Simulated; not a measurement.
Notes on K2HgO2

```
K O Hg
1.0
     0.00000    3.77300    0.00000
     3.77300    0.00000    0.00000
     1.88650    1.88650   -7.35143
K O Hg
2 2 1
Direct
  0.32500 0.32500 0.35000
  0.67500 0.67500 0.65000
  0.14800 0.14800 0.70400
  0.85200 0.85200 0.29600
  0.00000 0.00000 0.00000
```

Level: PBE, no spin polarisation; 420 eV; 7×7×7 Γ-centred mesh; fermi-dirac occupations (width 0.0249 eV); the program, fixed geometry.

(1) What does the stress say?

(2) Which element gives electrons and which takes them?

(3) Is there a gap, and of what kind?

(4) Which atom feels the largest force, and which way?

(5) Which orbitals make up the band edges?

Origin: a known structure type with other elements, at an estimated volume, so it need not be a known compound. Caveats: no spin-orbit coupling, which can shift this gap by tenths of an eV; atoms or cell far from equilibrium.

Results:

(1) The pressure is -1.4 GPa (compression positive), so with the atoms held at these fractions the cell would first shrink; the forces are large, so a full relaxation may end otherwise. The principal stresses -11.5, 3.7, 3.7 GPa differ, so its shape would change too.

(2) Bader charges in e: K +0.80, Hg +0.52, O -1.06. In the mean K gives up most and O takes most.

(3) The gap is 1.30 eV, direct at the points sampled. A semilocal functional usually gives too small a gap.

(4) The largest is on O3 (and as large on other atoms): 2.22 eV/Å, components (0.00, 0.00, -2.22). It makes 0° with the line to a nearest neighbour, Hg5 at 2.18 Å, pointing towards it.

(5) Within 0.7 eV of the edges, the states project mainly on O p (93 %) below the gap and on O p (48 %), K s (16 %) and Hg s (12 %) above it.

The run behind this (5 atoms in its input) needed 25 s (wall time) on one thread (processor not recorded). The program was a development build.
